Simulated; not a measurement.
Theory: DFT PBE, scalar-relativistic, plane waves, PAW. All cells share a 420 eV cutoff and Γ-centred k meshes spaced at most about 0.3 Å⁻¹ (about 0.25 or finer for metals, 2π included). No spin polarisation.

Each guess is relaxed in cell and atoms at zero pressure, on a coarse mesh first where it starts far from rest and then on a converged one. The steps can't lower the symmetry of the start, but it can rise. Energies are static (0 K, no zero-point motion).

Two unrelaxed guesses for Zn3BiO:

A.

```cif
data_structure
_symmetry_space_group_name_H-M 'Pm-3m'
_symmetry_Int_Tables_number 221
_cell_length_a 4.0832
_cell_length_b 4.0832
_cell_length_c 4.0832
_cell_angle_alpha 90.000
_cell_angle_beta 90.000
_cell_angle_gamma 90.000
_cell_volume 68.07
loop_
_atom_site_label
_atom_site_type_symbol
_atom_site_symmetry_multiplicity
_atom_site_Wyckoff_symbol
_atom_site_fract_x
_atom_site_fract_y
_atom_site_fract_z
_atom_site_occupancy
Zn1 Zn 3 d 0.50000 0.00000 0.00000 1
Bi1 Bi 1 a 0.00000 0.00000 0.00000 1
O1 O 1 b 0.50000 0.50000 0.50000 1
```

B.

```cif
data_structure
_symmetry_space_group_name_H-M 'Pm-3m'
_symmetry_Int_Tables_number 221
_cell_length_a 4.2845
_cell_length_b 4.2845
_cell_length_c 4.2845
_cell_angle_alpha 90.000
_cell_angle_beta 90.000
_cell_angle_gamma 90.000
_cell_volume 78.65
loop_
_atom_site_label
_atom_site_type_symbol
_atom_site_symmetry_multiplicity
_atom_site_Wyckoff_symbol
_atom_site_fract_x
_atom_site_fract_y
_atom_site_fract_z
_atom_site_occupancy
Zn1 Zn 3 c 0.00000 0.50000 0.50000 1
Bi1 Bi 1 a 0.00000 0.00000 0.00000 1
O1 O 1 b 0.50000 0.50000 0.50000 1
```

**Question.** Which guess leads to the lower structure, and by how much?

**Answer.** B ends lower, by 1.02 eV/atom. A: Pm-3m at 13.6 Å³/atom → Pm-3m (antiperovskite type) at 31.4 Å³/atom; B: Pm-3m at 15.7 Å³/atom → Pm-3m (antiperovskite type) at 17.3 Å³/atom. Counting Bi or Zn atoms around O (for each partner element, those within 1.25 times its shortest distance or 1.15 times the sum of covalent radii, where it is the nearest in units of that sum or under 1.3; the shortest distance is added where it exceeds 1.18 times the sum of covalent radii), the end of A has O 12 from 3.8 Å and the end of B has O 6. End of A. Conventional cell: a = 5.392 Å. Around Zn lie 2 Bi at 2.70 Å, 4 O at 3.81 Å and 8 Zn at 3.81 Å; Bi has 6 Zn at 2.70 Å; around O lie 12 Zn at 3.81 Å (long against covalent radii, as for large ions). End of B. Conventional cell: a = 4.424 Å. Zn is surrounded by 2 O at 2.21 Å, 4 Bi at 3.13 Å and 8 Zn at 3.13 Å; Bi is surrounded by 12 Zn at 3.13 Å; around O lie 6 Zn at 2.21 Å.

Ends held by symmetry can be saddle points. Spin–orbit coupling, which can matter for Bi, is left out. O stands nearly free of neighbours here, and without spin polarisation the energy of such atoms comes out too high.
